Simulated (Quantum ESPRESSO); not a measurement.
Crystal: ScB.

```
CELL_PARAMETERS angstrom
2.70630 0.00000 0.00000
0.00000 2.70630 0.00000
0.00000 0.00000 3.53916
ATOMIC_POSITIONS crystal
Sc 0.50000 0.50000 0.50000
B 0.00000 0.00000 0.00000
```

The cell was built by a generator and needn't be a form met in nature.

```yaml
Program: Quantum ESPRESSO 7.5
Task: relaxation of cell and atoms
Functional: PBE
Potentials_or_basis: SSSP 1.3 efficiency PBE
Cutoff: 816 eV
Density_cutoff: 5987 eV
k_mesh: 8 × 8 × 7
Occupations: gaussian, width 0.1 eV
Spin: no spin polarisation
```

At the start: pressure -0.9 GPa; volume 12.96 Å³/atom.

Q: Where does the relaxation end?

A: Over 10 steps the energy falls by 116.0 meV/atom and the volume is 13.04 Å³/atom (+0.6 %); space group Pm-3m (No. 221, to 0.05 Å).

Step by step:
```
step  energy change (eV)  largest force (eV/Å)  pressure (GPa)  volume (Å³)
   1              0.0000                0.0000           -0.88        25.92
   2             -0.0285                0.0000           -0.49        25.88
   3             -0.1926                0.0000            2.10        25.62
   4             -0.2167                0.0000            2.26        25.65
   5             -0.2287                0.0000            1.54        25.77
   6             -0.2051                0.0000           -0.10        26.11
   7             -0.2313                0.0000            0.87        25.90
   8             -0.2316                0.0000            0.69        25.94
   9             -0.2319                0.0000            0.21        26.04
  10             -0.2320                0.0000            0.03        26.07
```

Final structure:
```
CELL_PARAMETERS angstrom
2.96028 0.00000 0.00000
0.00000 2.96028 0.00000
0.00000 0.00000 2.97545
ATOMIC_POSITIONS crystal
Sc 0.50000 0.50000 0.50000
B 0.00000 0.00000 0.00000
```

The PBE cell relaxation behind this (2 atoms in its input) needed 96 s on one thread of Intel Xeon Platinum 8488C (Sapphire Rapids). The host was shared with other jobs, which can slow a run.
